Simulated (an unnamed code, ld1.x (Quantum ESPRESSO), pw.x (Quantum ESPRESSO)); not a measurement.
## pw.x on fcc Au: one setting changed

Potential: PAW, ld1.x (Quantum ESPRESSO) 7.5, PBEsol; core [Kr] 4d10 4f14, reference 5s2 5p6 5d10 6s1 6p0; waves: 5s (bound): rcut 1.20, rcutus 1.40 bohr; 6s (bound): rcut 1.20, rcutus 1.40 bohr; 5p (bound): rcut 1.75, rcutus 2.64 bohr; 6p (bound, empty): rcut 1.75, rcutus 2.64 bohr; 5d (bound): rcut 2.00, rcutus 2.15 bohr; 5d channel at 4.25 Ry: rcut 2.00, rcutus 2.15 bohr; local part: all-electron potential smoothed inside 1.65 bohr (lloc = -2); core correction: Bessel-smoothed model core inside 0.80 bohr; augmentation: PSQ, inside the norm-conserving radii.

The reference run (k-mesh 14³, cutoffs 70/560 Ry, Fermi–Dirac 0.01 Ry, mixing_beta 0.4, conv_thr 1e-9, no spin) gives 1.57 GPa at 17.095 Å³/atom, where all-electron LAPW gives -0.81 GPa. This run, with its own iteration cap, changes k-mesh shift to 1.

```
&control
  calculation='scf', prefix='x', pseudo_dir='./', outdir='./tmp', tstress=.true., disk_io='none'
/
&system
  ibrav=0, nat=1, ntyp=1, ecutwfc=70, ecutrho=560, nbnd=18,
  occupations='smearing', smearing='fd', degauss=0.01
/
&electrons
  conv_thr=1e-09, mixing_beta=0.4, electron_maxstep=60
/
ATOMIC_SPECIES
Au 1.0 Au.UPF
CELL_PARAMETERS angstrom
  0.00000000 2.04462203 2.04462203
  2.04462203 0.00000000 2.04462203
  2.04462203 2.04462203 0.00000000
ATOMIC_POSITIONS crystal
Au 0.0000 0.0000 0.0000
K_POINTS automatic
14 14 14 1 1 1
```

```bash
pw.x < Au.scf.in > Au.scf.out
```

Q: How does the run end?

A: It converges in 10 iterations; the free energy moves by -1.4 meV/atom and the pressure by -0.02 GPa.

```
Message from routine setup:
     using ibrav=0 with symmetry is DISCOURAGED, use correct ibrav instead
     lattice parameter (alat)  =       5.4642  a.u.
     unit-cell volume          =     115.3628 (a.u.)^3
     number of electrons       =        19.00
     number of Kohn-Sham states=           18
     kinetic-energy cutoff     =      70.0000  Ry
     charge density cutoff     =     560.0000  Ry
     scf convergence threshold =      1.0E-09
     Exchange-correlation= SLA  PW   PSX  PSC
     number of k points=   280  Fermi-Dirac smearing, width (Ry)=  0.0100
     iteration #  1     ecut=    70.00 Ry     beta= 0.40
     total energy              =    -952.20705046 Ry
     estimated scf accuracy    <       0.07427278 Ry
     iteration #  2     ecut=    70.00 Ry     beta= 0.40
     total energy              =    -952.21938134 Ry
     estimated scf accuracy    <       0.00222442 Ry
     iteration #  3     ecut=    70.00 Ry     beta= 0.40
     c_bands:  1 eigenvalues not converged
     c_bands:  1 eigenvalues not converged
     c_bands:  1 eigenvalues not converged
     c_bands:  1 eigenvalues not converged
     total energy              =    -952.22009179 Ry
     estimated scf accuracy    <       0.00088612 Ry
     iteration #  4     ecut=    70.00 Ry     beta= 0.40
     total energy              =    -952.22013037 Ry
     estimated scf accuracy    <       0.00007106 Ry
     iteration #  5     ecut=    70.00 Ry     beta= 0.40
     c_bands:  1 eigenvalues not converged
     total energy              =    -952.22017418 Ry
     estimated scf accuracy    <       0.00000378 Ry
     iteration #  6     ecut=    70.00 Ry     beta= 0.40
     total energy              =    -952.22017447 Ry
     estimated scf accuracy    <       0.00000189 Ry
     iteration #  7     ecut=    70.00 Ry     beta= 0.40
     total energy              =    -952.22017472 Ry
     estimated scf accuracy    <       0.00000003 Ry
     iteration #  8     ecut=    70.00 Ry     beta= 0.40
     total energy              =    -952.22017479 Ry
     estimated scf accuracy    <          1.2E-09 Ry
     iteration #  9     ecut=    70.00 Ry     beta= 0.40
     total energy              =    -952.22017479 Ry
     estimated scf accuracy    <          1.8E-09 Ry
     iteration # 10     ecut=    70.00 Ry     beta= 0.40
     the Fermi energy is    19.8055 ev
!    total energy              =    -952.22017479 Ry
     estimated scf accuracy    <          5.9E-10 Ry
     smearing contrib. (-TS)   =      -0.00125641 Ry
     convergence has been achieved in  10 iterations
          total   stress  (Ry/bohr**3)                   (kbar)     P=       15.51
     Message from routine punch:
     Nothing written, as per user request (disk_io='none')
```

The run took about 95 s on one core of a shared host (Neoverse-V2, 96 threads, 742 GiB, load 35).
